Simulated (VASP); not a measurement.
Sn:

```
Sn
1.0
     4.44953    0.00000    0.00000
    -2.22477    3.85341    0.00000
     0.00000    0.00000    5.00094
Sn
3
Direct
  0.00000 0.50000 0.66667
  0.50000 0.50000 0.33333
  0.50000 0.00000 0.00000
```

The cell was built by a generator and needn't be a form met in nature.

```yaml
Program: VASP 6.6.1
Task: relaxation of cell and atoms
Functional: PBE
Potentials_or_basis: VASP PAW PBE potentials, release 64 (Sn_d)
Cutoff: 600 eV
k_mesh: 6 × 6 × 4
Occupations: gaussian, width 0.1 eV
Spin: no spin polarisation
```

At the start: pressure 7.7 GPa; volume 28.58 Å³/atom.

Problem. How do energy, volume and symmetry change on relaxing?

Solution. Over 7 steps the energy falls by 97.1 meV/atom and the volume is 33.01 Å³/atom (+15.5 %); space group P6_222 (No. 180, to 0.05 Å).

The path:
```csv
step,energy change (eV),largest force (eV/Å),pressure (GPa),volume (Å³)
1,0.0000,0.0000,7.74,85.75
2,-0.2463,0.0000,-1.78,104.05
3,-0.2758,0.0000,-0.01,98.71
4,-0.2758,0.0000,-0.11,98.98
5,-0.2834,0.0000,-0.11,99.01
6,-0.2911,0.0000,-0.08,99.03
7,-0.2913,0.0000,-0.08,99.02
```

Final structure:
```yaml
crystal:
  lattice:
    - [4.75804, 0.00000, 0.00000]
    - [-2.37902, 4.12058, 0.00000]
    - [0.00000, 0.00000, 5.05070]
  atoms:
    - { symbol: Sn, position: [0.00000, 0.50000, 0.66667] }
    - { symbol: Sn, position: [0.50000, 0.50000, 0.33333] }
    - { symbol: Sn, position: [0.50000, 0.00000, 0.00000] }
```

Caveat: the volume moved by over 15 % at a fixed basis, so the end points are rough.

The PBE cell relaxation behind this (3 atoms in its input) took 2.6 min on one MPI rank of Intel Xeon Platinum 8488C (Sapphire Rapids). The command was `mpirun -np 1 vasp_std > vasp.out`. The host was shared with other jobs, which can slow a run.
